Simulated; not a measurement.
A set of 12 reactions (hydrolysis), with CCSD(T)/CBS values in kJ/mol:

| reaction | ΔE |
| --- | --- |
| `NCB(O)[SeH]` + H₂O → `NCB(O)O` + H₂Se | -85.2 |
| `C#[C][Ti]([Cl])([Cl])[Cl]` + H₂O → `[OH][Ti]([Cl])([Cl])[Cl]` + `C#C` | -100.4 |
| `CC(Cl)=C=O` + H₂O → `O=C=C(O)Cl` + CH₄ | 73.3 |
| `N#CCCO` + H₂O → `OCCO` + `C#N` | 72.8 |
| `CC([SiH3])[TeH]` + H₂O → `OC([SiH3])[TeH]` + CH₄ | 56.5 |
| `[SH][AlH][SH]` + H₂O → `[OH][AlH][SH]` + H₂S | -18.5 |
| `[F][Ga]([F])[Cl]` + H₂O → `[OH][Ga]([F])[Cl]` + H–F | 14.2 |
| `CNBCl` + H₂O → `CNBO` + HCl | -18.4 |
| `[OH][SnH2][CH2][SiH3]` + H₂O → `O[CH2][SnH2][OH]` + SiH₄ | 124.6 |
| `[NH2][Ta]([NH2])([OH])=[S]` + H₂O → `[NH2][Ta]([OH])([OH])=[S]` + NH₃ | -49.3 |
| `[O]=[Nb]([OH])([Cl])[Cl]` + H₂O → `[O]=[Nb]([OH])([OH])[Cl]` + HCl | 27.4 |
| `[CH3][W]([NH2])(=[S])=[S]` + H₂O → `[NH2][W]([OH])(=[S])=[S]` + CH₄ | -96.0 |

Calculated with an electronic-structure code (gas phase, PBE0-D4/def2-TZVP geometries, no zero-point term in ΔE). CCSD(T)/CBS adds triple-zeta CCSD(T) − MP2 to the extrapolated MP2 energy (def2 sets, frozen cores). This one scheme is used for every species. DFT in def2-TZVPP. B3LYP here is the variant with VWN-RPA as its local correlation; programs differ in this. def2 core potentials past Kr. For Ga, Nb, Se, Sn, Ta, Te, Ti, W outer-core shells are correlated without core-valence functions, which leaves a few kJ/mol of doubt a bond. Scalar relativity is left out up to krypton. One conformer a species, not always the lowest.

Give the mean, mean absolute and largest difference (level minus CCSD(T)/CBS, kJ/mol) for: PBE-D4, B3LYP-D4, ωB97X-V, ωB97M-V, PBE, r2SCAN, PBE0, B3LYP, HF/def2-TZVPP, MP2/def2-TZVPP, SCS-MP2/def2-TZVPP, CCSD/def2-TZVPP, MP2/def2-QZVPP, CCSD/CBS(def2). (Best estimate.)

Computed: 
| level | mean | mean absolute | largest |
| --- | --- | --- | --- |
| PBE-D4 | -5.3 | 7.0 | -19.9 |
| B3LYP-D4 | -8.4 | 9.2 | -17.0 |
| ωB97X-V | -9.0 | 10.1 | -16.8 |
| ωB97M-V | -7.1 | 8.1 | -12.3 |
| PBE | -7.6 | 8.8 | -22.5 |
| r2SCAN | -7.9 | 8.9 | -20.1 |
| PBE0 | -5.3 | 7.0 | -13.7 |
| B3LYP | -12.1 | 13.4 | -24.8 |
| HF/def2-TZVPP | -11.6 | 13.8 | -26.5 |
| MP2/def2-TZVPP | 2.1 | 2.8 | 6.4 |
| SCS-MP2/def2-TZVPP | -2.2 | 3.1 | -7.2 |
| CCSD/def2-TZVPP | -4.5 | 5.0 | -8.9 |
| MP2/def2-QZVPP | 4.1 | 4.4 | 9.4 |
| CCSD/CBS(def2) | -1.2 | 1.9 | -5.1 |

The largest T1 diagnostic in the set is 0.024, for `[OH][Ti]([Cl])([Cl])[Cl]` (customary mark 0.02).

CCSD(T)/CBS is a level of theory with its own doubt, and the functionals carry their triple-zeta basis error, so these figures describe this set and don't rank the functionals.

Wall times of runs on species here (2 to 12 atoms): PBE-D4/def2-TZVPP single point (34 runs), 0.2 to 4.8 s each on 2 to 4 threads; B3LYP-D4/def2-TZVPP single point (34 runs), 0.25 to 10 s each on 2 to 4 threads; wB97X-V/def2-TZVPP single point (34 runs), 0.4 to 16 s each on 2 to 4 threads; wB97M-V/def2-TZVPP single point (34 runs), 0.55 to 22 s each on 2 to 4 threads; PBE0-D4/def2-TZVP relaxation (34 runs), 0.6 s to 1.7 min each on 2 to 4 threads, plus one NVIDIA H100 GPU for 2 of the runs; PBE0-D4/def2-TZVP vibrational analysis (28 runs), 0.8 s to 3.7 min each on 2 to 4 threads, plus one NVIDIA H100 GPU for 2 of the runs. They ran on various AMD EPYC, Arm Neoverse and Intel Xeon processors (where recorded). Some hosts and some GPUs were shared, so the times are rough. The program was a development build.
